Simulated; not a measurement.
Level of theory: DFT PBE, scalar-relativistic, plane waves, PAW, and for the lanthanide a 4f-in-core norm-conserving potential. All cells share a 630 eV cutoff and Γ-centred k meshes spaced at most about 0.3 Å⁻¹ (about 0.25 or finer for metals, 2π included). No spin polarisation.

All energies are static (0 K, no zero-point motion).

Compare these two cells of DyZn, each relaxed at this level.

A.

```
CELL_PARAMETERS angstrom
1.80520 1.04224 4.41840
-1.80520 1.04224 4.41840
0.00000 -2.08447 4.41840
ATOMIC_POSITIONS crystal
Dy 0.50000 0.50000 0.50000
Zn 0.00000 0.00000 0.00000
```

B.

```
CELL_PARAMETERS angstrom
3.55624 0.00000 0.00000
0.00000 3.55624 0.00000
0.00000 0.00000 3.55624
ATOMIC_POSITIONS crystal
Dy 0.50000 0.50000 0.50000
Zn 0.00000 0.00000 0.00000
```

Problem. Which form is favoured at zero pressure, and by what margin per atom?

Solution. B is lower, by 217 meV/atom. A has the CuPt (L1_1) type, space group R-3m (No. 166), 24.9 Å³/atom and no gap on its mesh; B has the caesium chloride type, space group Pm-3m (No. 221), 22.5 Å³/atom and no gap. Counting all near atoms (those within 1.25 times the shortest distance at each site; a plus sign parts nearer from farther groups), A has Dy 6+6, Zn 6+6 and B has Dy 8+6, Zn 8+6. The denser one is the lower, and pressure would at first widen the difference. Origin: A, invented; B, reached from a Materials Project cell, among other starts.

Cells relaxed within their symmetry can be saddle points.

The lanthanide is trivalent by construction, without f bands, f moments or other valences.
